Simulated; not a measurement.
The calculation used DFT PBE, scalar-relativistic, plane waves, PAW. Settings: cutoff 420 eV, Γ-centred meshes spaced at most about 0.3 Å⁻¹, and about 0.25 Å⁻¹ or finer for metals (2π included), Gaussian smearing. No spin polarisation.

Temperature and zero-point effects are left out.

Two relaxed structures of Zr2AlN3:

A.

```
CELL_PARAMETERS angstrom
3.37208 0.00000 0.00000
-1.68604 2.92031 0.00000
0.00000 0.00000 16.80287
ATOMIC_POSITIONS crystal
Zr 0.33333 0.66667 0.98459
Zr 0.33333 0.66667 0.34286
Zr 0.66667 0.33333 0.16543
Zr 0.66667 0.33333 0.51737
Al 0.33333 0.66667 0.67998
Al 0.66667 0.33333 0.82013
N 0.33333 0.66667 0.10689
N 0.33333 0.66667 0.47282
N 0.33333 0.66667 0.79394
N 0.66667 0.33333 0.29003
N 0.66667 0.33333 0.65204
N 0.66667 0.33333 0.93392
```

B.

```
CELL_PARAMETERS angstrom
3.38863 0.00000 0.00000
-1.69431 2.93464 0.00000
0.00000 0.00000 8.37225
ATOMIC_POSITIONS crystal
Zr 0.33333 0.66667 0.01251
Zr 0.66667 0.33333 0.66096
Al 0.00000 0.00000 0.32851
N 0.66667 0.33333 0.91424
N 0.00000 0.00000 0.56010
N 0.33333 0.66667 0.27367
```

Problem. Which is lower in energy, and by how much?

Solution. B is lower, by 12 meV/atom. A has Zr and Al ordered on wurtzite sites, space group P3m1 (No. 156), 13.8 Å³/atom and no gap on its mesh; B has Zr and Al ordered on zinc blende sites, space group P3m1 (No. 156), 13.9 Å³/atom and no gap. Counting N atoms around Al and Zr (those within 1.25 times the shortest such distance or 1.15 times the sum of covalent radii, 1.27 where that leaves under three), A and B both have Zr 4, Al 4. Both come from invented guesses. The lowest form computed isn't among them: it has Zr and Al ordered on rock salt sites, space group P-3m1 (No. 164), 11.0 Å³/atom and lies 204 meV/atom below the best shown.

The k mesh leaves some 4 meV/atom of noise in the energy of each metallic cell. Cells relaxed within their symmetry can be saddle points. Some types were kept out of the candidates beforehand, so the set may lack a known form.
